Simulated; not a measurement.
**Rb2S (element-swapped structure): how the settings move a single-point run**

Question: which choices in the input matter for Rb2S (element-swapped structure)?

Program: an electronic-structure code. Level of theory: reference: DFT PBE, plane waves, PAW, scalar-relativistic, no spin polarisation. These are calculated values, not measurements.

### 1 The starting structure

The structure is cubic, space group Fm-3m (No. 225). Conventional cell: a = 7.988 Å, b = 7.988 Å, c = 7.988 Å, α = 90.00°, β = 90.00°, γ = 90.00°. S (site symmetry m-3m) has 8 Rb at 3.46 Å as nearest neighbours. Around Rb (site symmetry -43m) lie 4 S at 3.46 Å.

As a file:

```
S Rb
1.0
     0.00000    3.99376    3.99376
     3.99376    0.00000    3.99376
     3.99376    3.99376    0.00000
S Rb
1 2
Direct
  0.00000 0.00000 0.00000
  0.25000 0.25000 0.25000
  0.75000 0.75000 0.75000
```

### 2 The reference run

The input, input.yaml:

```yaml
crystal:
  lattice:
    - [0.0, 3.993763, 3.993763]
    - [3.993763, 0.0, 3.993763]
    - [3.993763, 3.993763, 0.0]
  atoms:
    - { symbol: S, position: [0.0, 0.0, 0.0] }
    - { symbol: Rb, position: [0.25, 0.25, 0.25] }
    - { symbol: Rb, position: [0.75, 0.75, 0.75] }
  symmetry: { tolerance: 0.0003 }
kpoints:
  mp_grid: { grid: [4, 4, 4], shift: [0, 0, 0] }
magnetization:
  spin_polarized: false
scf:
  occupations: { method: fermi_dirac }
hamiltonian:
  pseudopotentials: { kind: paw }
  xc: pbe
basis:
  ecutwfc: 420
output:
  forces: true
  stress: true
  eigenvalues: true
  write_density: true
  write_potential: true
  elf: true
  volumetric_format: npy
```

On the command line:

```bash
dft run input.yaml --threads 1 --pin off --max-ram 2560MiB --backend cpu --events-out ev --progress --plain --runs-dir out
```

### 3 Changing settings: xc hf, ecutwfc 40.4 Ry

input.yaml: that of step 2 with these lines changed.

```diff
@@ -18,5 +18,5 @@
   pseudopotentials: { kind: paw }
-  xc: pbe
+  xc: hf
 basis:
-  ecutwfc: 420
+  ecutwfc: "40.4 Ry"
 output:
@@ -25,5 +25 @@
   eigenvalues: true
-  write_density: true
-  write_potential: true
-  elf: true
-  volumetric_format: npy
```

### 4 Changing settings: occupations.method methfessel_paxton, occupations.width 0.2, ecutwfc 250 eV

input.yaml: that of step 2 with these lines changed.

```diff
@@ -15,3 +15,3 @@
 scf:
-  occupations: { method: fermi_dirac }
+  occupations: { method: methfessel_paxton, width: 0.2 }
 hamiltonian:
@@ -20,3 +20,3 @@
 basis:
-  ecutwfc: 420
+  ecutwfc: "250 eV"
 output:
```

### 5 Variant: preconditioner resta, eigensolver.kind davidson

input.yaml: that of step 2 with these lines changed.

```diff
@@ -16,2 +16,4 @@
   occupations: { method: fermi_dirac }
+  mixing: { preconditioner: resta }
+  eigensolver: { kind: davidson }
 hamiltonian:
@@ -25,5 +27 @@
   eigenvalues: true
-  write_density: true
-  write_potential: true
-  elf: true
-  volumetric_format: npy
```

Before running it: what results should come out? Wanted: for each run, ending; energy change; pressure; gap; force.

The runs gave:

| run | ending | energy change | pressure (GPa) | gap (eV) | force (eV/Å) | cycles | time |
| --- | --- | --- | --- | --- | --- | --- | --- |
| reference | converged | 0 | -0.8 | 1.84 | 0.00 | 6 | 0.95 s |
| 1: xc hf, ecutwfc 40.4 Ry | converged | not comparable | 0.4 | 8.17 | 0.00 | 18 | 64 s |
| 2: occupations.method methfessel_paxton, occupations.width 0.2, ecutwfc 250 eV | converged | +27.2 meV/atom (σ→0) | -0.8 | 1.84 | 0.00 | 5 | 0.64 s |
| 3: preconditioner resta, eigensolver.kind davidson | converged | 0.0 meV/atom | -0.8 | 1.84 | 0.00 | 6 | 1.1 s |

Times don't compare one to one where runs were asked for different outputs or read a saved state (see the inputs); cycles may leave out searches for a lower state.

Residual by cycle in the longest SCF loop of each run; runs are numbered as in the table. The quantity is the density residual dr2, in eV.

| cycle | reference | run 1 | run 2 | run 3 |
| --- | --- | --- | --- | --- |
| 1 | 8.2e-5 | 0.0507 | 5.1e-4 | 8.4e-5 |
| 2 | 3.1e-5 | 0.0676 | 1.2e-4 | 3.4e-5 |
| 3 | 1.4e-5 | 0.0208 | 7.3e-5 | 9.9e-6 |
| 4 | 4.6e-7 | 0.00481 | 8.0e-7 | 2.8e-6 |
| 5 | 8.4e-8 | 4.0e-4 | 8.0e-8 | 4.8e-7 |
| 6 | 6.2e-9 | 2.4e-4 | - | 1.4e-8 |

**Reading.** The pressure spans -0.8 to 0.4 GPa over the reference and the converged variants that are taken as comparable (the table has all). The gap spans 1.84 to 8.17 eV over the reference and the converged variants that are taken as comparable (the table has all). Run 2 ran under the cutoff that the potentials recommend, as the log warns, so basis error is mixed into its values.

The reference has limits of its own: the structure is made up and not relaxed.

Cost: 4 timed runs behind this (inputs of 3 atoms) took 0.64 to 64 s of wall time each, on one thread of Intel Xeon 6975P-C (Granite Rapids). The hosts were shared with other jobs. The program was a development build.
